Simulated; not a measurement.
Elements on the sites of an ideal rock salt lattice, at a guessed lattice constant:

```
N Mo W
1.0
    -4.35940   -4.35940    0.00000
     0.00000    4.35940    4.35940
    -4.35940    4.35940   -4.35940
N Mo W
12 6 6
Cartesian
  -4.3594 4.3594 -2.1797
  -6.5391 2.1797 -2.1797
  -4.3594 2.1797 0.0000
  -2.1797 4.3594 0.0000
  -2.1797 2.1797 2.1797
  -4.3594 0.0000 2.1797
  -4.3594 6.5391 0.0000
  -6.5391 4.3594 0.0000
  -4.3594 0.0000 -2.1797
  -2.1797 2.1797 -2.1797
  -2.1797 0.0000 0.0000
  -4.3594 -2.1797 0.0000
  -2.1797 -2.1797 0.0000
  0.0000 0.0000 0.0000
  -6.5391 0.0000 -2.1797
  -4.3594 2.1797 -2.1797
  -6.5391 2.1797 0.0000
  -4.3594 4.3594 0.0000
  -4.3594 0.0000 0.0000
  -2.1797 2.1797 0.0000
  -2.1797 0.0000 2.1797
  0.0000 2.1797 2.1797
  -4.3594 2.1797 2.1797
  -2.1797 4.3594 2.1797
```

Cell and atoms were relaxed without symmetry on coarser meshes and computed once more. Computed with DFT PBE, scalar-relativistic, plane waves, PAW.

Cutoff 420 eV; k points 6×7×5 on the computed 24-atom cell (Γ-centred); Gaussian smearing, width 0.10 eV; no spin polarisation.

The relaxation ran on 3×3×2 (shifted) k points with a smearing of 0.1 eV, from sites shaken by 0.02 Å.

Problem. What does the relaxation give?

Solution. A volume of 10.22 Å³/atom and no gap on the mesh. It lies 0.12 eV/atom below the elements' standard states (static lattices, no corrections for gases). The atoms leave their sites by 0.27 Å (root mean square) and 0.35 Å at most, and the cell stretches by up to 7.6 % at fixed volume.

```yaml
crystal:
  lattice:
    - [-4.31947, -4.17912, 0.18061]
    - [-0.30863, 4.30713, 4.49203]
    - [-4.18785, 4.22812, -4.10440]
  atoms:
    - { symbol: N, position: [0.20844, 0.38141, 0.83639] }
    - { symbol: N, position: [0.62249, 0.28646, 0.83566] }
    - { symbol: N, position: [0.47867, 0.47927, 0.48416] }
    - { symbol: N, position: [0.01913, 0.52476, 0.50854] }
    - { symbol: N, position: [0.28471, 0.61382, 0.16811] }
    - { symbol: N, position: [0.87947, 0.71838, 0.16859] }
    - { symbol: N, position: [0.14437, 0.80960, 0.82398] }
    - { symbol: N, position: [0.68448, 0.85349, 0.84641] }
    - { symbol: N, position: [0.54375, 0.05048, 0.49627] }
    - { symbol: N, position: [0.95520, 0.95198, 0.49452] }
    - { symbol: N, position: [0.34963, 0.18882, 0.18172] }
    - { symbol: N, position: [0.81601, 0.14558, 0.15669] }
    - { symbol: Mo, position: [0.44932, 0.95804, 0.02080] }
    - { symbol: Mo, position: [0.04945, 0.04362, 0.97587] }
    - { symbol: Mo, position: [0.86640, 0.18181, 0.67808] }
    - { symbol: Mo, position: [0.29846, 0.14961, 0.65803] }
    - { symbol: Mo, position: [0.78246, 0.62444, 0.68921] }
    - { symbol: Mo, position: [0.38235, 0.71058, 0.64461] }
    - { symbol: W, position: [0.71379, 0.37602, 0.31172] }
    - { symbol: W, position: [0.11556, 0.29070, 0.35843] }
    - { symbol: W, position: [0.53317, 0.51813, 0.00760] }
    - { symbol: W, position: [0.96162, 0.48535, 0.98975] }
    - { symbol: W, position: [0.63103, 0.81655, 0.32336] }
    - { symbol: W, position: [0.20303, 0.85010, 0.34291] }
```

The final mesh leaves forces up to 0.13 eV/Å and stresses up to 0.7 GPa: the relaxation ran on a coarser mesh, so the cell's shape, its bonds and its energy belong partly to that mesh.

Spin-orbit coupling is left out, which matters for the bands of heavy elements.

Cost: 2 runs of about 28 core-minutes in all (earlier runs that led there not counted), on AMD EPYC 7R43 (Zen 3) (shared hosts).